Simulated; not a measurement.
Method: DFT PBE, scalar-relativistic, plane waves, PAW. All cells share a 420 eV cutoff and Γ-centred k meshes spaced at most about 0.3 Å⁻¹ (about 0.25 or finer for metals, 2π included). No spin polarisation.

Temperature and zero-point effects are left out.

Two forms of Li2Rh3 were relaxed alike.

A.

Space group Immm (No. 71). a = 2.604 Å, b = 4.242 Å, c = 12.586 Å, α = 90.00°, β = 90.00°, γ = 90.00°
```tsv
atom	site	symmetry	x	y	z
Li	4j	mm2	0.5000	0.0000	0.7022
Rh	2c	mmm	0.5000	0.5000	0.0000
Rh	4i	mm2	0.5000	0.5000	0.5986
```

B.

Space group R-3m:H (No. 166). a = 4.174 Å, b = 4.174 Å, c = 12.735 Å, α = 90.00°, β = 90.00°, γ = 120.00°
```
atom  site  symmetry       x       y       z
  Li    6c        3m  0.3333  0.6667  0.7623
  Rh    3b       -3m  0.6667  0.3333  0.8333
  Rh    6c        3m  0.3333  0.6667  0.9603
```

Task: Which form is favoured at zero pressure, and by what margin per atom?

Result: B is lower, by 89 meV/atom. A has space group Immm (No. 71), 13.9 Å³/atom and no gap on its mesh; B has space group R-3m (No. 166), 12.8 Å³/atom and no gap. Counting all near atoms (those within 1.25 times the shortest distance at each site; a plus sign parts nearer from farther groups; a slash parts the counts of unlike sites), A has Li 12, Rh 11/14 and B has Li 8+6, Rh 8+6. The denser one is the lower, and pressure would at first widen the difference. In A, around Li lie 2 Rh at 2.49 Å, 2 Li at 2.60 Å, 4 Li at 2.76 Å and 4 Rh at 2.82–2.86 Å; Rh on a site of symmetry mmm is surrounded by 2 Rh at 2.60 Å, 8 Rh at 2.78 Å and 4 Li at 2.86 Å; around Rh on a site of symmetry mm2 lie 3 Rh at 2.48–2.60 Å, 2 Li at 2.49 Å, 4 Rh at 2.78 Å and 2 Li at 2.82 Å. In B, Li is surrounded by 1 Li at 2.44 Å, 7 Rh at 2.51–2.57 Å, 3 Rh at 2.96 Å and 3 Li at 3.01 Å; Rh on a site of symmetry -3m is surrounded by 6 Li at 2.57 Å, 2 Rh at 2.63 Å and 6 Rh at 2.90 Å; around Rh on a site of symmetry 3m lie 4 Li at 2.51–2.52 Å, 4 Rh at 2.61–2.63 Å, 3 Rh at 2.90 Å and 3 Li at 2.96 Å. Both come from invented guesses. The lowest form computed isn't among them: it has space group I4/mmm (No. 139), 14.3 Å³/atom and lies 22 meV/atom below the best shown.

Cells relaxed within their symmetry can be saddle points. Some types were kept out of the candidates beforehand, so the set may lack a known form.
